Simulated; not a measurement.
Level of theory: DFT PBE, scalar-relativistic, plane waves, PAW. Cutoff 420 eV, Γ-centred meshes of about 0.25 Å⁻¹ or finer for metals and 0.3 Å⁻¹ for insulators (2π included), Gaussian smearing. No spin polarisation.

All energies are static (0 K, no zero-point motion).

Two relaxed structures of Sn3TeS2:

A.

```cif
data_structure
_symmetry_space_group_name_H-M 'Cmcm'
_symmetry_Int_Tables_number 63
_cell_length_a 4.3032
_cell_length_b 36.2228
_cell_length_c 4.3338
_cell_angle_alpha 90.000
_cell_angle_beta 90.000
_cell_angle_gamma 90.000
_cell_volume 675.52
loop_
_atom_site_label
_atom_site_type_symbol
_atom_site_symmetry_multiplicity
_atom_site_Wyckoff_symbol
_atom_site_fract_x
_atom_site_fract_y
_atom_site_fract_z
_atom_site_occupancy
Sn1 Sn 4 c 0.50000 0.94802 0.75000 1
Sn2 Sn 4 c 0.00000 0.87131 0.25000 1
Sn3 Sn 4 c 0.00000 0.78775 0.75000 1
Te1 Te 4 c 0.00000 0.95243 0.25000 1
S1 S 4 c 0.50000 0.87640 0.75000 1
S2 S 4 c 0.50000 0.78308 0.25000 1
```

B.

```cif
data_structure
_symmetry_space_group_name_H-M 'P-3m1'
_symmetry_Int_Tables_number 164
_cell_length_a 4.2700
_cell_length_b 4.2700
_cell_length_c 10.4177
_cell_angle_alpha 90.000
_cell_angle_beta 90.000
_cell_angle_gamma 120.000
_cell_volume 164.50
loop_
_atom_site_label
_atom_site_type_symbol
_atom_site_symmetry_multiplicity
_atom_site_Wyckoff_symbol
_atom_site_fract_x
_atom_site_fract_y
_atom_site_fract_z
_atom_site_occupancy
Sn1 Sn 1 b 0.00000 0.00000 0.50000 1
Sn2 Sn 2 d 0.33333 0.66667 0.80989 1
Te1 Te 1 a 0.00000 0.00000 0.00000 1
S1 S 2 d 0.33333 0.66667 0.34421 1
```

Question: Which is lower in energy, and by how much?

Answer: B is lower, by 34 meV/atom. A has space group Cmcm (No. 63), 28.1 Å³/atom and a gap of 0.24 eV on its mesh; B has Te and S ordered on rock salt sites, space group P-3m1 (No. 164), 27.4 Å³/atom and a gap of 0.20 eV. Counting S or Te atoms around Sn (for each partner element, those within 1.25 times its shortest distance or 1.15 times the sum of covalent radii, where it is the nearest in units of that sum or under 1.3; a plus sign parts groups by distance over the sum of covalent radii; the shortest distance is added where it exceeds 1.18 times the sum of covalent radii; a slash parts the counts of unlike sites), A has Sn 1+4/5 and B has Sn 6/6 from 3.0 Å. In A, around Sn on its first site lie 1 S at 2.59 Å and 4 Te at 3.06 Å; Te is surrounded by 5 Sn at 2.94–3.06 Å; S on its first site has 1 Sn at 2.59 Å and 4 Sn at 3.06 Å; 3 more sites not described. In B, Sn on a site of symmetry -3m has 6 S at 2.95 Å; Te is surrounded by 6 Sn at 3.16 Å; S has 6 Sn at 2.94–2.95 Å; 1 more site not described. Both come from trial cells of a structure search.

No dispersion correction is applied, so the spacing and binding between layers, chains or molecules are poorly described (Cmcm), and this can change margins and order among such cells. These runs have no spin–orbit coupling, which can matter for Te. Kohn–Sham gaps at this level usually fall short of measured ones. The missing spin–orbit coupling can work the other way here. Small gaps are read on the mesh alone, and bands can cross between its points. B has imaginary phonons (to 58i cm⁻¹), so it is a saddle point at this level. Other cells relaxed within their symmetry can be saddle points.

Wall time of the runs, where recorded: PBE cell relaxation (2 runs, 6 to 12 atoms), 2.2 to 5.5 min each on 1 to 4 threads; PBE phonon run, 14 min on 3 threads. They ran on Arm Neoverse V2. Launch command of the longest: `dft run input.yaml --threads 3 --pin off --max-ram 7680MiB --backend cpu --events-out ev --progress --plain --runs-dir out`. Each time covers all that its run computed. The hosts were shared, so the times are rough. The program was a development build.
